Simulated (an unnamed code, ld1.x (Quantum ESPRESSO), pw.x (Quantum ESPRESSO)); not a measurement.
## Equation-of-state test of one PAW potential (aluminium (Al))

```
Element                 : Al
Generator               : ld1.x (Quantum ESPRESSO) 7.5
Type                    : PAW
Functional              : PBE
Relativity              : scalar-relativistic
Frozen core             : [Ne]
Valence charge          : 3
Reference configuration : 3s2 3p1
Partial waves           : 3s (bound): rcut 2.00, rcutus 2.15 bohr; 3s channel at 0.15 Ry: rcut 2.00, rcutus 2.15 bohr; 3p (bound): rcut 1.65, rcutus 2.05 bohr; 3p channel at 2.6 Ry: rcut 1.65, rcutus 2.05 bohr; 3d channel at 0.5 Ry: rcut 1.70, rcutus 1.85 bohr
Local potential         : all-electron potential smoothed inside 1.95 bohr (lloc = -1)
Core correction         : Bessel-smoothed model core, default radius (core density twice the valence density)
Augmentation charge     : PSQ, inside the norm-conserving radii
```

Atomic tests: cutoffs needed: 6 Ry and 8 Ry (the cutoffs (Ry, on a coarse ladder) from which the occupation-weighted sum of valence levels, in a spherical-Bessel basis at the reference potential, stays within 10 and 1 mRy of its value at 400 Ry); ghost test: no extra level below or beside the all-electron valence levels (s, p, d, f tested) (spherical-Bessel basis up to 400 Ry, 20 bohr box); largest excitation error: -19 meV (all-electron minus pseudo) for 3s1 3p0, out of 7 test configurations.

Crystal test: bcc Al in pw.x 7.5, no spin, 14³ k-points, Fermi–Dirac smearing 0.01 Ry, cutoffs 40/320 Ry. The reference is all-electron LAPW (unnamed code) with the same functional, mesh and smearing; V0 and B0 come from Birch–Murnaghan fits to the pressures at five volumes. Errors are pseudo minus all-electron; Δ is the rms difference of the E(V) curves that follow from these fits, minima aligned, over ±6 % about the mean V0. Mesh and smearing are coarse, so the numbers serve the comparison and aren't converged zero-temperature values; the lattice is a test structure that the element need not adopt.

```json
{"V (Å³/atom)": "16.098", "P all-electron (GPa)": "4.02", "P pseudo (GPa)": "4.09"}
{"V (Å³/atom)": "16.521", "P all-electron (GPa)": "1.91", "P pseudo (GPa)": "1.96"}
{"V (Å³/atom)": "16.945", "P all-electron (GPa)": "0.07", "P pseudo (GPa)": "0.11"}
{"V (Å³/atom)": "17.369", "P all-electron (GPa)": "-1.53", "P pseudo (GPa)": "-1.51"}
{"V (Å³/atom)": "17.792", "P all-electron (GPa)": "-2.94", "P pseudo (GPa)": "-2.92"}
```

All-electron: a0 = 3.237 Å (V0 = 16.96 Å³/atom), B0 = 68.4 GPa.

Pseudopotential: mean pressure error (GPa): +0.04; a0 (Å): 3.238; a0 error (%): +0.02; B0 error (%): +0.5; Δ (meV/atom): 0.1.

Question: At the middle volume, how do free energy and pressure move when the wave cutoff is lowered (ecutrho held at 320 Ry)?

Answer:

```tsv
cutoff (Ry)	shift of F (meV/atom)	shift of P (GPa)
18	+6.0	-0.05
24	+1.2	-0.02
32	+0.2	+0.00
```

Input at the middle volume:

```
&control
  calculation='scf', prefix='x', pseudo_dir='./', outdir='./tmp', tstress=.true., disk_io='none'
/
&system
  ibrav=0, nat=1, ntyp=1, ecutwfc=40, ecutrho=320, nbnd=8,
  occupations='smearing', smearing='fd', degauss=0.01
/
&electrons
  conv_thr=1e-09, mixing_beta=0.4, electron_maxstep=70
/
ATOMIC_SPECIES
Al 1.0 Al.UPF
CELL_PARAMETERS angstrom
  -1.61805716 1.61805716 1.61805716
  1.61805716 -1.61805716 1.61805716
  1.61805716 1.61805716 -1.61805716
ATOMIC_POSITIONS crystal
Al 0.0000 0.0000 0.0000
K_POINTS automatic
14 14 14 0 0 0
```

```bash
pw.x < Al.scf.in > Al.scf.out
```

Lines of the output:

```
Message from routine setup:
     using ibrav=0 with symmetry is DISCOURAGED, use correct ibrav instead
     lattice parameter (alat)  =       5.2961  a.u.
     unit-cell volume          =     114.3505 (a.u.)^3
     number of electrons       =         3.00
     number of Kohn-Sham states=            8
     kinetic-energy cutoff     =      40.0000  Ry
     charge density cutoff     =     320.0000  Ry
     scf convergence threshold =      1.0E-09
     Exchange-correlation= SLA  PW   PBX  PBC
     number of k points=   104  Fermi-Dirac smearing, width (Ry)=  0.0100
     iteration #  1     ecut=    40.00 Ry     beta= 0.40
     total energy              =     -39.49703577 Ry
     estimated scf accuracy    <       0.00513582 Ry
     iteration #  2     ecut=    40.00 Ry     beta= 0.40
     total energy              =     -39.49648504 Ry
     estimated scf accuracy    <       0.00166076 Ry
     iteration #  3     ecut=    40.00 Ry     beta= 0.40
     total energy              =     -39.49652884 Ry
     estimated scf accuracy    <       0.00000121 Ry
     iteration #  4     ecut=    40.00 Ry     beta= 0.40
     total energy              =     -39.49652908 Ry
     estimated scf accuracy    <       0.00000001 Ry
     iteration #  5     ecut=    40.00 Ry     beta= 0.40
     the Fermi energy is     7.6339 ev
!    total energy              =     -39.49652908 Ry
     estimated scf accuracy    <          1.2E-10 Ry
     smearing contrib. (-TS)   =      -0.00173999 Ry
     convergence has been achieved in   5 iterations
          total   stress  (Ry/bohr**3)                   (kbar)     P=        1.10
     Message from routine punch:
     Nothing written, as per user request (disk_io='none')
```

The run at the middle volume (104 k-points, 5 iterations) took about 6.7 s on one core of a shared host (Intel(R) Xeon(R) Platinum 8375C CPU @ 2.90GHz, 128 threads, 992 GiB, load 67).
